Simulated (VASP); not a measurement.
Runs of VASP 6.6.1 on BeSe. All rows change the cell; the cell of one of them follows. Symmetry: P6_3/mmc, No. 194, hexagonal system. The conventional cell has a = 3.579 Å, b = 3.579 Å, c = 7.228 Å, α = 90.00°, β = 90.00°, γ = 120.00°. Be (site symmetry -6m2) has 3 Se at 2.07 Å as nearest neighbours. Se (site symmetry -6m2) has 3 Be at 2.07 Å as nearest neighbours. The cell was built by a generator and needn't be a form met in nature.

```csv
level,cell,k mesh,smearing,exchange at q = 0,grid for exact exchange (PRECFOCK),screening parameter,mesh quality,gap on the mesh (eV),pressure (GPa)
r2SCAN,hydrostatic strain -2.4%,12 × 12 × 4,gaussian 0.01 eV,-,-,-,not flagged,3.88,(a)
HSE06,hydrostatic strain -2.4%,6 × 6 × 2,gaussian 0.01 eV,truncated,Normal,0.2079 1/A,coarse,4.58,4.8
PBE,hydrostatic strain -2.4%,12 × 12 × 4,fermi-dirac 0.02 eV,-,-,-,not flagged,(c),5.9
PBE,uniaxial_z strain +0.9%,12 × 12 × 4,fermi-dirac 0.02 eV,-,-,-,not flagged,(b),0.8
```

Alike in all rows: task single point; potentials or basis VASP PAW PBE potentials, release 64 (Be, Se); no spin polarisation; cutoff (eV) 520.

**Question.** Estimate the missing entries.

**Answer.** (a) 5.2; (b) 3.42; (c) 3.34.

Caveats: some runs use coarse meshes; this functional lacks dispersion, which binds the layers, so the pressure and a relaxed spacing across them are unreliable (some runs); the PAW data sets were made with another functional, which shifts forces and pressure a little (some runs).

A k mesh can miss the band edges, and the runs leave out spin-orbit coupling on Se.

Wall-clock times with 4 atoms in the input: PBE single point (2 runs), 60 to 69 s each; r2SCAN single point, 3.3 min; HSE06 single point, 19 min. They ran on one MPI rank of Intel Xeon Platinum 8488C (Sapphire Rapids). Launch command: `mpirun -np 1 vasp_std > vasp.out`. This isn't a like-for-like benchmark. The hosts were shared with other jobs, which can slow a run.
